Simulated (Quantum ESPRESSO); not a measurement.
# TiMo (Pm-3m) in Quantum ESPRESSO: further runs, part 2 of 2

Quantum ESPRESSO 7.5.

### 3 Band structure, PBE, spin-orbit coupling, no magnetisation

Input file pw.in:

```
&CONTROL
  calculation = 'scf'
  prefix = 'pwscf'
  outdir = './tmp'
  pseudo_dir = './pseudo'
  tprnfor = .true.
  tstress = .true.
  disk_io = 'low'
/
&SYSTEM
  ibrav = 0
  A = 3.16491
  nat = 2
  ntyp = 2
  ecutwfc = 84
  nbnd = 40
  occupations = 'smearing'
  smearing = 'fd'
  degauss = 0.00367493
  noncolin = .true.
  lspinorb = .true.
/
&ELECTRONS
  conv_thr = 4d-10
  electron_maxstep = 120
  mixing_beta = 0.5
/
ATOMIC_SPECIES
Ti    47.8670 Ti.upf
Mo    95.9500 Mo.upf
CELL_PARAMETERS alat
   1.0000000000    0.0000000000    0.0000000000
   0.0000000000    1.0000000000    0.0000000000
   0.0000000000    0.0000000000    1.0000000000
ATOMIC_POSITIONS alat
Ti     0.5000000000    0.5000000000    0.5000000000
Mo     0.0000000000    0.0000000000    0.0000000000
K_POINTS automatic
8 8 8 0 0 0
```

Input file bands.in:

```
&CONTROL
  calculation = 'bands'
  prefix = 'pwscf'
  outdir = './tmp'
  pseudo_dir = './pseudo'
  disk_io = 'low'
  verbosity = 'high'
/
&SYSTEM
  ibrav = 0
  A = 3.16491
  nat = 2
  ntyp = 2
  ecutwfc = 84
  nbnd = 40
  occupations = 'smearing'
  smearing = 'fd'
  degauss = 0.00367493
  noncolin = .true.
  lspinorb = .true.
/
&ELECTRONS
  conv_thr = 1d-08
  electron_maxstep = 120
  mixing_beta = 0.5
  diago_full_acc = .true.
/
ATOMIC_SPECIES
Ti    47.8670 Ti.upf
Mo    95.9500 Mo.upf
CELL_PARAMETERS alat
   1.0000000000    0.0000000000    0.0000000000
   0.0000000000    1.0000000000    0.0000000000
   0.0000000000    0.0000000000    1.0000000000
ATOMIC_POSITIONS alat
Ti     0.5000000000    0.5000000000    0.5000000000
Mo     0.0000000000    0.0000000000    0.0000000000
K_POINTS crystal
60
 0.0000000000  0.0000000000  0.0000000000 1
 0.0000000000  0.0714285714  0.0000000000 1
 0.0000000000  0.1428571429  0.0000000000 1
 0.0000000000  0.2142857143  0.0000000000 1
 0.0000000000  0.2857142857  0.0000000000 1
 0.0000000000  0.3571428571  0.0000000000 1
 0.0000000000  0.4285714286  0.0000000000 1
 0.0000000000  0.5000000000  0.0000000000 1
 0.0714285714  0.5000000000  0.0000000000 1
 0.1428571429  0.5000000000  0.0000000000 1
 0.2142857143  0.5000000000  0.0000000000 1
 0.2857142857  0.5000000000  0.0000000000 1
 0.3571428571  0.5000000000  0.0000000000 1
 0.4285714286  0.5000000000  0.0000000000 1
 0.5000000000  0.5000000000  0.0000000000 1
 0.4545454545  0.4545454545  0.0000000000 1
 0.4090909091  0.4090909091  0.0000000000 1
 0.3636363636  0.3636363636  0.0000000000 1
 0.3181818182  0.3181818182  0.0000000000 1
 0.2727272727  0.2727272727  0.0000000000 1
 0.2272727273  0.2272727273  0.0000000000 1
 0.1818181818  0.1818181818  0.0000000000 1
 0.1363636364  0.1363636364  0.0000000000 1
 0.0909090909  0.0909090909  0.0000000000 1
 0.0454545455  0.0454545455  0.0000000000 1
 0.0000000000  0.0000000000  0.0000000000 1
 0.0357142857  0.0357142857  0.0357142857 1
 0.0714285714  0.0714285714  0.0714285714 1
 0.1071428571  0.1071428571  0.1071428571 1
 0.1428571429  0.1428571429  0.1428571429 1
 0.1785714286  0.1785714286  0.1785714286 1
 0.2142857143  0.2142857143  0.2142857143 1
 0.2500000000  0.2500000000  0.2500000000 1
 0.2857142857  0.2857142857  0.2857142857 1
 0.3214285714  0.3214285714  0.3214285714 1
 0.3571428571  0.3571428571  0.3571428571 1
 0.3928571429  0.3928571429  0.3928571429 1
 0.4285714286  0.4285714286  0.4285714286 1
 0.4642857143  0.4642857143  0.4642857143 1
 0.5000000000  0.5000000000  0.5000000000 1
 0.4545454545  0.5000000000  0.4545454545 1
 0.4090909091  0.5000000000  0.4090909091 1
 0.3636363636  0.5000000000  0.3636363636 1
 0.3181818182  0.5000000000  0.3181818182 1
 0.2727272727  0.5000000000  0.2727272727 1
 0.2272727273  0.5000000000  0.2272727273 1
 0.1818181818  0.5000000000  0.1818181818 1
 0.1363636364  0.5000000000  0.1363636364 1
 0.0909090909  0.5000000000  0.0909090909 1
 0.0454545455  0.5000000000  0.0454545455 1
 0.0000000000  0.5000000000  0.0000000000 1
 0.5000000000  0.5000000000  0.0000000000 1
 0.5000000000  0.5000000000  0.0625000000 1
 0.5000000000  0.5000000000  0.1250000000 1
 0.5000000000  0.5000000000  0.1875000000 1
 0.5000000000  0.5000000000  0.2500000000 1
 0.5000000000  0.5000000000  0.3125000000 1
 0.5000000000  0.5000000000  0.3750000000 1
 0.5000000000  0.5000000000  0.4375000000 1
 0.5000000000  0.5000000000  0.5000000000 1
```

Potentials or basis: PseudoDojo 0.4 FR PBE standard.

Launch:

```
$ OMP_NUM_THREADS=1 pw.x -in pw.in > pw.out
$ OMP_NUM_THREADS=1 pw.x -in bands.in > bands.out
```

pw.out:

```text
This program is part of the open-source Quantum ESPRESSO suite
     for quantum simulation of materials; please cite
         "P. Giannozzi et al., J. Phys.:Condens. Matter 21 395502 (2009);
         "P. Giannozzi et al., J. Phys.:Condens. Matter 29 465901 (2017);
         "P. Giannozzi et al., J. Chem. Phys. 152 154105 (2020);
     in publications or presentations arising from this work. More details at

     Message from routine setup:
     using ibrav=0 with symmetry is DISCOURAGED, use correct ibrav instead

     G-vector sticks info
     --------------------
     sticks:   dense  smooth     PW     G-vecs:    dense   smooth      PW
     Sum         949     949    293                22143    22143    3743

     Using Slab Decomposition

     bravais-lattice index     =            0
     lattice parameter (alat)  =       5.9808  a.u.
     unit-cell volume          =     213.9344 (a.u.)^3
     number of atoms/cell      =            2
     number of atomic types    =            2
     number of electrons       =        26.00
     number of Kohn-Sham states=           40
     kinetic-energy cutoff     =      84.0000  Ry
     charge density cutoff     =     336.0000  Ry
     scf convergence threshold =      4.0E-10
     mixing beta               =       0.5000
     number of iterations used =            8  plain     mixing
     Exchange-correlation= PBE
                           (   1   4   3   4   0   0   0)
     Non magnetic calculation with spin-orbit

     celldm(1)=   5.980813  celldm(2)=   0.000000  celldm(3)=   0.000000
     celldm(4)=   0.000000  celldm(5)=   0.000000  celldm(6)=   0.000000

     crystal axes: (cart. coord. in units of alat)
               a(1) = (   1.000000   0.000000   0.000000 )
               a(2) = (   0.000000   1.000000   0.000000 )
               a(3) = (   0.000000   0.000000   1.000000 )

     reciprocal axes: (cart. coord. in units 2 pi/alat)
               b(1) = (  1.000000  0.000000  0.000000 )
               b(2) = (  0.000000  1.000000  0.000000 )
               b(3) = (  0.000000  0.000000  1.000000 )

     PseudoPot. # 1 for Ti read from file:
     Ti.upf
     Pseudo is Norm-conserving + core correction, Zval = 12.0
     Generated using ONCVPSP code by D. R. Hamann
     Using radial grid of 1586 points, 10 beta functions with:
                l(1) =   0
                l(2) =   0
                l(3) =   1
                l(4) =   1
                l(5) =   1
                l(6) =   1
                l(7) =   2
                l(8) =   2
                l(9) =   2
               l(10) =   2

     PseudoPot. # 2 for Mo read from file:
     Mo.upf
     Pseudo is Norm-conserving + core correction, Zval = 14.0
     Generated using ONCVPSP code by D. R. Hamann
     Using radial grid of 1640 points, 10 beta functions with:
                l(1) =   0
                l(2) =   0
                l(3) =   1
                l(4) =   1
                l(5) =   1
                l(6) =   1
                l(7) =   2
                l(8) =   2
                l(9) =   2
               l(10) =   2

     atomic species   valence    mass     pseudopotential
     Ti               12.00    47.86700     Ti( 1.00)
     Mo               14.00    95.95000     Mo( 1.00)

     48 Sym. Ops., with inversion, found

   Cartesian axes

     site n.     atom                  positions (alat units)
         1        Ti     tau(   1) = (   0.5000000   0.5000000   0.5000000  )
         2        Mo     tau(   2) = (   0.0000000   0.0000000   0.0000000  )

     number of k points=    35  Fermi-Dirac smearing, width (Ry)=  0.0037
                       cart. coord. in units 2pi/alat
        k(    1) = (   0.0000000   0.0000000   0.0000000), wk =   0.0019531
        k(    2) = (   0.0000000   0.0000000   0.1250000), wk =   0.0117188
        k(    3) = (   0.0000000   0.0000000   0.2500000), wk =   0.0117188
        k(    4) = (   0.0000000   0.0000000   0.3750000), wk =   0.0117188
        k(    5) = (   0.0000000   0.0000000  -0.5000000), wk =   0.0058594
        k(    6) = (   0.0000000   0.1250000   0.1250000), wk =   0.0234375
[... 27 lines left out ...]
        k(   34) = (   0.3750000  -0.5000000  -0.5000000), wk =   0.0117188
        k(   35) = (  -0.5000000  -0.5000000  -0.5000000), wk =   0.0019531

     Dense  grid:    22143 G-vectors     FFT dimensions: (  36,  36,  36)

     Initial potential from superposition of free atoms

     starting charge      25.9970, renormalised to      26.0000
     Starting wfcs are   40 randomized atomic wfcs

     Self-consistent Calculation

     iteration #  1     ecut=    84.00 Ry     beta= 0.50
     Davidson diagonalization with overlap
     ethr =  1.00E-02,  avg # of iterations =  3.9

     total energy              =    -259.00719875 Ry
     estimated scf accuracy    <       0.51390858 Ry
[... 33 lines left out ...]
     total energy              =    -259.25018061 Ry
     estimated scf accuracy    <       0.00212902 Ry

     iteration #  7     ecut=    84.00 Ry     beta= 0.50
     Davidson diagonalization with overlap
     c_bands:  1 eigenvalues not converged
     ethr =  8.19E-06,  avg # of iterations =  2.6

     total energy              =    -259.25052116 Ry
     estimated scf accuracy    <       0.00000750 Ry

     iteration #  8     ecut=    84.00 Ry     beta= 0.50
     Davidson diagonalization with overlap
     ethr =  2.89E-08,  avg # of iterations =  4.1
[... 32 lines left out ...]
     iteration # 13     ecut=    84.00 Ry     beta= 0.50
     Davidson diagonalization with overlap
     ethr =  6.99E-12,  avg # of iterations =  2.1

     End of self-consistent calculation

          k = 0.0000 0.0000 0.0000 (  2801 PWs)   bands (ev):

   -42.6975 -42.6975 -38.7078 -38.7078 -18.4497 -18.4497 -16.0215 -16.0215
   -16.0215 -16.0215 -15.3294 -15.3294 -14.5950 -14.5950 -14.5950 -14.5950
    11.1952  11.1952  13.8538  13.8538  13.8538  13.8538  17.6962  17.6962
    17.6962  17.6962  17.7915  17.7915  20.2917  20.2917  20.2917  20.2917
    21.9513  21.9513  21.9513  21.9513  22.0530  22.0530  26.5941  26.5941
[... 99 lines left out ...]
   -42.6539 -42.6539 -38.6893 -38.6893 -18.5655 -18.5655 -16.3825 -16.3825
   -16.0157 -16.0157 -15.2564 -15.2564 -14.7433 -14.7433 -14.6795 -14.6795
    13.8281  13.8281  14.0948  14.0948  16.0819  16.0819  16.1512  16.1512
    18.1054  18.1054  18.5567  18.5567  19.9887  19.9887  20.1906  20.1906
    21.2425  21.2425  21.3433  21.3433  22.2024  22.2024  22.2572  22.2572

          k = 0.0000-0.5000-0.5000 (  2752 PWs)   bands (ev):

   -42.6509 -42.6509 -38.6868 -38.6868 -18.5809 -18.5809 -16.4296 -16.4296
   -16.0273 -16.0273 -15.2390 -15.2390 -14.7343 -14.7343 -14.6713 -14.6713
    13.6268  13.6268  14.0008  14.0008  15.8971  15.8971  15.9372  15.9372
    19.2301  19.2301  19.4209  19.4209  20.1662  20.1662  20.3912  20.3912
    20.5718  20.5718  20.9155  20.9155  22.4961  22.4961  22.5337  22.5337
[... 67 lines left out ...]
   -42.6510 -42.6510 -38.6870 -38.6870 -18.5677 -18.5677 -16.3543 -16.3543
   -16.0371 -16.0371 -15.2830 -15.2830 -14.7574 -14.7574 -14.7014 -14.7014
    14.0400  14.0400  14.4552  14.4552  15.9441  15.9441  16.0362  16.0362
    17.8359  17.8359  18.2655  18.2655  20.0605  20.0605  20.2754  20.2754
    20.8843  20.8843  21.0803  21.0803  23.0633  23.0633  23.1553  23.1553

          k = 0.1250-0.5000-0.5000 (  2772 PWs)   bands (ev):

   -42.6481 -42.6481 -38.6846 -38.6846 -18.5812 -18.5812 -16.3948 -16.3948
   -16.0444 -16.0444 -15.2712 -15.2712 -14.7530 -14.7530 -14.6986 -14.6986
    13.8532  13.8532  14.3612  14.3612  15.8116  15.8116  15.8495  15.8495
    18.7087  18.7087  18.8708  18.8708  20.2340  20.2340  20.4633  20.4633
    20.5955  20.5955  20.9263  20.9263  23.2543  23.2543  23.3257  23.3257
[... 35 lines left out ...]
   -42.6441 -42.6441 -38.6814 -38.6814 -18.5744 -18.5744 -16.2817 -16.2817
   -16.0852 -16.0852 -15.3503 -15.3503 -14.7924 -14.7924 -14.7556 -14.7556
    14.5602  14.5602  15.3700  15.3700  15.6524  15.6524  15.8514  15.8514
    17.2341  17.2341  17.7052  17.7052  20.2743  20.2743  20.5314  20.5314
    20.6885  20.6885  20.9582  20.9582  24.5152  24.5152  24.5970  24.5970

          k = 0.2500-0.5000-0.5000 (  2792 PWs)   bands (ev):

   -42.6412 -42.6412 -38.6791 -38.6791 -18.5831 -18.5831 -16.3016 -16.3016
   -16.0829 -16.0829 -15.3564 -15.3564 -14.7988 -14.7988 -14.7661 -14.7661
    14.4386  14.4386  15.3224  15.3224  15.6236  15.6236  15.6517  15.6517
    17.8561  17.8561  17.9937  17.9937  20.4047  20.4047  20.5939  20.5939
    20.7047  20.7047  20.9525  20.9525  24.8026  24.8026  24.9116  24.9116
[... 11 lines left out ...]
   -42.6372 -42.6372 -38.6759 -38.6759 -18.5829 -18.5829 -16.2067 -16.2067
   -16.1207 -16.1207 -15.4247 -15.4247 -14.8292 -14.8292 -14.8123 -14.8123
    15.0170  15.0170  15.4489  15.4489  15.5238  15.5238  16.6254  16.6254
    16.7664  16.7664  17.3597  17.3597  20.5075  20.5075  20.6365  20.6365
    20.8185  20.8185  20.9494  20.9494  25.7987  25.7987  25.9378  25.9378

          k = 0.3750-0.5000-0.5000 (  2780 PWs)   bands (ev):

   -42.6344 -42.6344 -38.6736 -38.6736 -18.5870 -18.5870 -16.1879 -16.1879
   -16.1172 -16.1172 -15.4591 -15.4591 -14.8457 -14.8457 -14.8359 -14.8359
    15.0943  15.0943  15.4467  15.4467  15.4738  15.4738  16.4843  16.4843
    17.2352  17.2352  17.3584  17.3584  20.5900  20.5900  20.6519  20.6519
    20.9005  20.9005  20.9787  20.9787  26.5064  26.5064  26.6518  26.6518

          k =-0.5000-0.5000-0.5000 (  2800 PWs)   bands (ev):

   -42.6315 -42.6315 -38.6713 -38.6713 -18.5892 -18.5892 -16.1301 -16.1301
   -16.1301 -16.1301 -15.5115 -15.5115 -14.8655 -14.8655 -14.8655 -14.8655
    15.3833  15.3833  15.3833  15.3833  15.4161  15.4161  16.9339  16.9339
    17.1308  17.1308  17.1308  17.1308  20.6718  20.6718  20.6718  20.6718
    20.9895  20.9895  20.9895  20.9895  27.4984  27.4984  27.5408  27.5408

     the Fermi energy is    17.3648 ev

!    total energy              =    -259.25052384 Ry
     estimated scf accuracy    <          1.0E-11 Ry
     smearing contrib. (-TS)   =      -0.00197189 Ry
     internal energy E=F+TS    =    -259.24855195 Ry

     The total energy is F=E-TS. E is the sum of the following terms:
     one-electron contribution =     -55.92894544 Ry
     hartree contribution      =      41.18086635 Ry
     xc contribution           =     -38.15200377 Ry
     ewald contribution        =    -206.34846909 Ry

     convergence has been achieved in  13 iterations

     Forces acting on atoms (cartesian axes, Ry/au):

     atom    1 type  1   force =     0.00000000    0.00000000    0.00000000
     atom    2 type  2   force =     0.00000000    0.00000000    0.00000000

     Total force =     0.000000     Total SCF correction =     0.000000

     Computing stress (Cartesian axis) and pressure

          total   stress  (Ry/bohr**3)                   (kbar)     P=        2.97
   0.00002022   0.00000000   0.00000000            2.97        0.00        0.00
   0.00000000   0.00002022   0.00000000            0.00        2.97        0.00
   0.00000000   0.00000000   0.00002022            0.00        0.00        2.97

=------------------------------------------------------------------------------=
   JOB DONE.
=------------------------------------------------------------------------------=
```

Wall time 3.7 min (1 thread of Intel Xeon 6975P-C (Granite Rapids), shared host); peak memory 0.26 GiB.

Results:

| Property | Result |
| --- | --- |
| Free energy | -3527.2831 eV |
| Pressure | 0.3 GPa |
| Band gap on the k mesh | none (metal or under the smearing width) |

Levels at the corners of the path, in eV from the Fermi level:
```csv
point,band 21,band 22,band 23,band 24,band 25,band 26,band 27,band 28,band 29,band 30
Γ,-3.51,-3.51,0.33,0.33,0.33,0.33,0.43,0.43,2.93,2.93
X,-1.62,-1.62,-0.05,-0.05,0.23,0.23,0.33,0.33,1.49,1.49
M,-1.47,-1.47,-1.43,-1.43,1.87,1.87,2.06,2.06,2.80,2.80
Γ,-3.51,-3.51,0.33,0.33,0.33,0.33,0.43,0.43,2.93,2.93
R,-1.95,-1.95,-0.43,-0.43,-0.23,-0.23,-0.23,-0.23,3.31,3.31
X,-1.62,-1.62,-0.05,-0.05,0.23,0.23,0.33,0.33,1.49,1.49
M,-1.47,-1.47,-1.43,-1.43,1.87,1.87,2.06,2.06,2.80,2.80
R,-1.95,-1.95,-0.43,-0.43,-0.23,-0.23,-0.23,-0.23,3.31,3.31
```
